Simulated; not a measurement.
## N started on an O site next to an O vacancy in monoclinic HfO2, 95 atoms, charge 0

Theory: DFT, PBEsol, PAW, plane waves.

Command:

```sh
dft run in.yaml --threads 8 --pin off --max-ram 118750MiB --runs-dir r --events-out ev --progress --plain --backend cuda --devices 0, --max-vram 170GiB
```

The input less its lattice and atoms (starting moments on atoms near the defect: 1 μB in all):

```yaml
crystal:
  symmetry: { detect: false }
kpoints:
  mp_grid: { grid: [1, 1, 1], shift: [0.25, 0.25, 0.25] }
hamiltonian:
  xc: pbesol
magnetization:
  spin_polarized: true
scf:
  occupations: { method: fermi_dirac, width: 0.01 }
relax:
  f_tol: 0.03
  max_steps: 80
  escape_saddle: false
  adjacent_minimum: "off"
output:
  forces: true
  eigenvalues: true
  populations: true
```

Start:

```xyz
95
Lattice="10.1920 0.0000 -0.0281 0.0000 10.3531 0.0000 -1.7307 0.0000 10.3983" Properties=species:S:1:pos:R:3 pbc="T T T"
Hf    1.2178    0.2030    1.1007
Hf    0.3408    0.2258    6.2754
Hf    1.2135    5.3689    1.0971
Hf    0.4076    5.4123    6.2896
Hf    6.3284    0.2103    1.0757
Hf    5.4637    0.1988    6.2856
Hf    6.3267    5.4217    1.0439
Hf    5.4461    5.3919    6.2701
Hf    3.4189    2.7988    1.5276
Hf    2.5684    2.7910    6.7229
Hf    3.4219    7.9943    1.5074
Hf    2.5606    7.9667    6.7154
Hf    8.5107    2.8474    1.4578
Hf    7.6373    2.7974    6.6718
Hf    8.5226    7.9724    1.5083
Hf    7.6828    8.0051    6.7112
Hf    2.9701    4.9570    4.1164
Hf    2.1105    4.9729    9.3031
Hf    3.0094   10.1458    4.1050
Hf    2.1245   10.1166    9.3321
Hf    8.1175    4.9422    4.1059
Hf    7.2535    4.9676    9.2943
Hf    8.0809   10.1341    4.0949
Hf    7.2374   10.1455    9.2890
Hf    0.8105    2.3548    3.6768
Hf   -0.0557    2.4032    8.8582
Hf    0.7993    7.5695    3.6615
Hf   -0.0396    7.5291    8.8550
Hf    5.8533    2.3604    3.6676
Hf    5.0834    2.3951    8.8589
Hf    5.8993    7.5260    3.6689
Hf    5.0397    7.5674    8.8466
O     0.0736    1.7667    1.8003
O    -0.7659    1.7510    6.9679
O     0.0556    6.9140    1.7983
O    -0.7938    6.9475    6.9760
O     5.1774    1.7267    1.7502
O     4.2766    1.7242    6.9740
O     5.1579    6.9546    1.7258
O     4.3058    6.8976    6.9525
O     4.6053    4.3748    0.7815
O     4.5695    9.5184    0.8547
O     3.7036    9.5102    6.0160
O     9.6582    4.3056    0.8401
O     8.8405    4.3569    5.9585
O     9.7297    9.5558    0.8307
O     8.7822    9.4965    5.9960
O     4.1937    3.4204    3.4404
O     3.3001    3.4172    8.6153
O     4.1777    8.5500    3.4098
O     3.2795    8.6049    8.6217
O     9.2557    3.4526    3.4265
O     8.4193    3.4153    8.5653
O     9.2075    8.6109    3.3794
O     8.3939    8.6241    8.6133
O    -0.3561    0.8488    4.3618
O    -1.2240    0.8396    9.5627
O    -0.3629    6.0143    4.3665
O    -1.2493    5.9942    9.5703
O     4.7253    0.8133    4.3816
O     3.8929    0.8613    9.5590
O     4.7244    6.0075    4.3594
O     3.8827    6.0389    9.5452
O     1.8708    3.9108    2.4976
O     1.0399    3.9175    7.6877
O     1.8242    9.1242    2.5118
O     0.9863    9.1278    7.6778
O     6.9607    3.9080    2.4928
O     6.0960    3.9469    7.6988
O     6.9272    9.1153    2.4711
O     6.0707    9.1185    7.6900
O     2.8124    1.3455    0.0363
O     1.9365    1.3296    5.2984
O     2.7783    6.5338    0.1120
O     1.9165    6.5215    5.3135
O     7.9144    1.3453    0.0923
O     7.0598    1.3117    5.2649
O     7.9401    6.5133    0.1060
O     7.0378    6.5196    5.2629
O     2.3447    1.2385    2.7389
O     1.5073    1.2670    7.9256
O     2.3558    6.4295    2.6971
O     1.4891    6.4190    7.8856
O     7.4845    1.2531    2.6625
O     6.6317    1.2453    7.8899
O     7.4708    6.4348    2.6611
O     6.6038    6.4063    7.8805
O     0.5236    3.8437   10.3000
O     1.4507    9.0498    5.0641
O     0.5501    9.0010   10.2591
O     6.5172    3.8554    5.0478
O     5.6500    3.8526   10.2763
O     6.5121    9.0382    5.1008
O     5.7000    9.0437   10.2729
N     3.7339    4.3360    6.0317
```

Steps:

| step | energy less the first (eV) | largest force component (eV/Å) |
| --- | --- | --- |
| start | 0.000 | 2.806 |
| 1 | -1.151 | 1.158 |
| 2 | -1.700 | 0.492 |
| 3 | -1.732 | 0.188 |
| 4 | -1.743 | 0.050 |
| 5 | -1.744 | 0.018 |

End:

```xyz
95
Lattice="10.1920 0.0000 -0.0281 0.0000 10.3531 0.0000 -1.7307 0.0000 10.3983" Properties=species:S:1:pos:R:3 pbc="T T T"
Hf    1.2479    0.2126    1.0698
Hf    0.3573    0.2307    6.2797
Hf    1.2381    5.3993    1.0856
Hf    0.3591    5.4458    6.3010
Hf    6.3277    0.2172    1.0663
Hf    5.4768    0.2237    6.2747
Hf    6.3258    5.4046    1.0679
Hf    5.3664    5.3563    6.2566
Hf    3.4417    2.8153    1.5037
Hf    2.6305    2.8030    6.7625
Hf    3.4331    7.9822    1.5104
Hf    2.5667    8.0002    6.7012
Hf    8.5204    2.8221    1.4973
Hf    7.6584    2.8208    6.6980
Hf    8.5311    7.9846    1.4926
Hf    7.6357    7.9729    6.6949
Hf    3.0723    4.9715    4.0954
Hf    2.1412    4.9508    9.2932
Hf    3.0119   10.1389    4.1037
Hf    2.1375   10.1277    9.3079
Hf    8.0886    4.9662    4.1090
Hf    7.2277    4.9619    9.2919
Hf    8.0928   10.1280    4.1008
Hf    7.2384   10.1251    9.2961
Hf    0.7758    2.3350    3.6267
Hf   -0.0648    2.3624    8.8694
Hf    0.8039    7.5511    3.6732
Hf   -0.0619    7.5486    8.8883
Hf    5.9039    2.3684    3.6653
Hf    5.0517    2.3552    8.8934
Hf    5.9206    7.5584    3.6625
Hf    5.0312    7.5434    8.8608
O     0.0593    1.7288    1.7733
O    -0.8165    1.7355    6.9765
O     0.0609    6.9140    1.7753
O    -0.8085    6.9142    6.9834
O     5.1760    1.7563    1.7416
O     4.3297    1.7308    6.9987
O     5.1804    6.9480    1.7452
O     4.3169    6.9779    6.9301
O     4.5784    4.3687    0.8277
O     4.5863    9.5251    0.8319
O     3.7075    9.5582    6.0275
O     9.7016    4.3269    0.8033
O     8.8594    4.3176    5.9902
O     9.7014    9.5055    0.8028
O     8.8227    9.5009    6.0083
O     4.1902    3.4319    3.3755
O     3.2748    3.3660    8.7066
O     4.1629    8.6097    3.4305
O     3.2867    8.5927    8.6211
O     9.2701    3.4389    3.4046
O     8.3980    3.4442    8.5948
O     9.2531    8.6004    3.4052
O     8.3918    8.6010    8.6014
O    -0.3701    0.8256    4.3662
O    -1.2289    0.8466    9.5774
O    -0.3527    6.0066    4.3769
O    -1.2289    6.0228    9.5810
O     4.7331    0.8551    4.3652
O     3.8871    0.8086    9.5539
O     4.7720    6.0078    4.3060
O     3.8774    5.9981    9.5354
O     1.8498    3.9197    2.5439
O     0.9913    3.9115    7.6350
O     1.8666    9.1048    2.4899
O     0.9892    9.0875    7.6832
O     6.9664    3.9328    2.4824
O     6.0803    3.9152    7.6862
O     6.9624    9.1033    2.4808
O     6.0930    9.1027    7.6799
O     2.8047    1.3390    0.0954
O     1.8887    1.4736    5.2769
O     2.8064    6.5139    0.0907
O     1.9029    6.5389    5.2787
O     7.9042    1.3390    0.0926
O     7.0342    1.3368    5.2876
O     7.8931    6.5127    0.0866
O     7.0311    6.5151    5.2763
O     2.3743    1.2455    2.6834
O     1.4704    1.2122    7.9096
O     2.3640    6.4544    2.6786
O     1.5014    6.4355    7.8982
O     7.4652    1.2535    2.6884
O     6.6198    1.2466    7.8924
O     7.4701    6.4315    2.6817
O     6.5881    6.4251    7.8901
O     0.5646    3.8428   10.2878
O     1.4372    9.0537    5.0816
O     0.5662    9.0160   10.2921
O     6.5296    3.8388    5.0839
O     5.6661    3.8437   10.2902
O     6.5194    9.0211    5.0839
O     5.6664    9.0136   10.2785
N     3.5685    4.3810    5.9992
```

The run converged.

Time: 9.8 s of wall time on one NVIDIA GB200 with 8 processor threads, on a host shared with other runs; peak host memory 2.3 GiB.

Question: How much energy did the relaxation gain, and which atom moved most?

Answer: 1.74 eV in 5 steps, from a start with small random displacements; atom 95 (N) moved 0.17 Å, the median atom 0.04 Å (drift of the whole cell removed).

The moment started at 1 μB and ended at 1.0 μB; no other spin state is shown. The one k point has no symmetry partners, which can distort the end along one axis.
